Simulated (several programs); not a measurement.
What each method gives for B₂SbAs (ordering on zincblende)

B₂SbAs as one 4-atom ordering (R3m) on the zincblende lattice, relaxed with r2SCAN in the unnamed code, was computed with several methods. It is trigonal, R3m (No. 160); conventional cell a = 3.555 Å, c = 17.436 Å, 15.90 Å³ an atom. As has 4 B at 2.06–2.16 Å; Sb has 4 B at 2.21–2.28 Å; B has 3 As at 2.16 Å and 1 Sb at 2.28 Å; B has 1 As at 2.06 Å and 3 Sb at 2.21 Å. Values at 0 K without nuclear motion; spin polarisation is off, and the phase may be a hypothetical one.

```cif
data_structure
_symmetry_space_group_name_H-M 'R3m:H'
_symmetry_Int_Tables_number 160
_cell_length_a 3.5549
_cell_length_b 3.5549
_cell_length_c 17.4362
_cell_angle_alpha 90.000
_cell_angle_beta 90.000
_cell_angle_gamma 120.000
_cell_volume 190.83
loop_
_atom_site_label
_atom_site_type_symbol
_atom_site_symmetry_multiplicity
_atom_site_Wyckoff_symbol
_atom_site_fract_x
_atom_site_fract_y
_atom_site_fract_z
_atom_site_occupancy
As1 As 3 a 0.00000 0.00000 0.00133 1
Sb1 Sb 3 a 0.33333 0.66667 0.16593 1
B1 B 3 a 0.33333 0.66667 0.29666 1
B2 B 3 a 0.00000 0.00000 0.11942 1
```

Gaps and times are for a single point on this cell; volume and bulk modulus come from each method's own relaxation or energy curve at fixed shape, which is too stiff where a cell has free coordinates or axes. Times are rough, from shared hosts (Arm Neoverse N1; Arm Neoverse V1). A double dagger marks a value from a curve with shape and coordinates held. PM7 (MOPAC), GFN1-xTB (tblite), GFN2-xTB (tblite) treat a cluster of cells at its zone centre, which samples few k points: where these miss a band edge, the gap comes out too large for that reason alone. Gaps from k meshes are read at a limited set of points (mesh, symmetry points, PBE's band edges), so each method's own least gap may be somewhat smaller. xTB and the PM methods were fitted mostly to molecules, and can miss a solid's gap by electronvolts. Minimal bases can be far off for gaps. Times of the plane-wave ladder aren't listed, since it ran on unlike processors and cards. G0W0 is at finite bands, cutoff and mesh. d marks a direct gap, i an indirect one (no mark: not told apart), a dash a value that wasn't computed or didn't pass its checks.

| method | kind | gap (eV) | own volume (Å³/atom) | bulk modulus (GPa) | atoms computed | processor time |
| --- | --- | --- | --- | --- | --- | --- |
| light PBE (260 eV and a coarse mesh) | light plane-wave | 0.70 i | – | – | 4 | 3.4 s |
| GFN1-xTB (tblite) | tight binding | 1.29 | 14.94‡ | 137‡ | cluster | – |
| PBE | semilocal | 0.71 i | 16.13 | 111‡ | 4 | – |
| PBE/single zeta (GPAW) | small basis | 1.52 d | – | – | 4 | – |
| GFN2-xTB (tblite) | tight binding | 2.16 | – | – | cluster | – |
| PBE/SZV (CP2K) | small basis | 2.21 d | 16.74‡ | 110‡ | 4 | – |
| r2SCAN | semilocal | 0.84 i | 15.90 | 119‡ | 4 | – |
| PM7 (MOPAC) | semi-empirical | 7.17 | – | – | cluster | – |
| PBE/DZVP (CP2K) | small basis | 0.74 i | 16.33‡ | 109‡ | 4 | – |
| G0W0@r2SCAN (140 eV screening cutoff) | many-body | 1.24 | – | – | 4 | – |
| G0W0@PBE (210 eV screening cutoff) | many-body | 1.18 | – | – | 4 | – |

Against r2SCAN (0.84 eV) and with closed or daggered gaps left aside, the nearest gap at the points sampled is that of PBE/DZVP (CP2K) (-0.10 eV) and the farthest that of PM7 (MOPAC) (+6.33 eV). r2SCAN is only a yardstick of convenience: semilocal gaps usually lie below measured ones, which GLLB-SC and hybrids aim to mend.

Volumes against r2SCAN's: PBE +1.4 %.

Runs without a result: GLLB-SC (GPAW) (single point).

No spin-orbit coupling is included; it can move band edges with weight on the heavy atoms by tenths of an eV.
